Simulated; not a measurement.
Method: DFT PBE, scalar-relativistic, plane waves, PAW. The screen uses 420 eV, coarse Γ-centred meshes (up to 0.6 Å⁻¹ on the start cell), Gaussian smearing of 0.2 eV, tolerances of 0.08 eV/Å and 0.8 GPa and 16 steps at most, with the symmetry of each start kept. No spin polarisation. Energies are free energies per atom, good to about 0.1 eV/atom between metallic cells, end volumes are rough, and groups of ends are read at 0.1 Å.

Two unrelaxed guesses for Ti4C3:

Cell 1.

```yaml
crystal:
  lattice:
    - [4.66637, 0.00000, 0.00000]
    - [0.00000, 4.66637, 0.00000]
    - [0.00000, 0.00000, 4.66637]
  atoms:
    - { symbol: Ti, position: [0.72069, 0.72069, 0.72069] }
    - { symbol: Ti, position: [0.27931, 0.27931, 0.72069] }
    - { symbol: Ti, position: [0.27931, 0.72069, 0.27931] }
    - { symbol: Ti, position: [0.72069, 0.27931, 0.27931] }
    - { symbol: C, position: [0.00000, 0.00000, 0.50000] }
    - { symbol: C, position: [0.50000, 0.00000, 0.00000] }
    - { symbol: C, position: [0.00000, 0.50000, 0.00000] }
```

Cell 2.

```yaml
crystal:
  lattice:
    - [2.70937, 1.56426, 4.44530]
    - [-2.70937, 1.56426, 4.44530]
    - [0.00000, -3.12851, 4.44530]
  atoms:
    - { symbol: Ti, position: [0.50000, 0.50000, 0.50000] }
    - { symbol: Ti, position: [0.00000, 0.00000, 0.50000] }
    - { symbol: Ti, position: [0.50000, 0.00000, 0.00000] }
    - { symbol: Ti, position: [0.00000, 0.50000, 0.00000] }
    - { symbol: C, position: [0.50000, 0.50000, 0.00000] }
    - { symbol: C, position: [0.00000, 0.50000, 0.50000] }
    - { symbol: C, position: [0.50000, 0.00000, 0.50000] }
```

Question: Which is lower as given, and which after relaxing?

Answer: As given, cell 1 is lower by 1.48 eV/atom. Relaxed, cell 2 is lower by 0.70 eV/atom, so the order turns round. Cell 1 goes from P-43m at 14.5 Å³/atom to P-43m at 14.4 Å³/atom and gains 0.16 eV/atom. Cell 2 goes from R-3m at 16.1 Å³/atom to Pm-3m at 11.4 Å³/atom and gains 2.34 eV/atom. The closest pair in cell 1 goes from Ti–C at 2.11 Å to Ti–C at 2.02 Å. The closest pair in cell 2 goes from C–C and Ti–Ti at 2.71 Å to Ti–C at 2.15 Å. At the end: counting C atoms around Ti (those within 1.25 times the shortest such distance or 1.15 times the sum of covalent radii, 1.27 where that leaves under three; a slash parts the counts of unlike sites), cell 1 has Ti 3 and cell 2 has Ti 4/6.

Run times: of two of the runs behind this (PBE cell relaxation; inputs of 7 atoms), the shorter took 7.4 s of wall time and the longer 25 s, on one thread of AMD EPYC 9R45 (Zen 5). Launch command: `dft run input.yaml --threads 1 --pin off --max-ram 2560MiB --backend cpu --events-out ev --progress --plain --runs-dir out`. The hosts were shared, so the times are rough. The program was a development build.
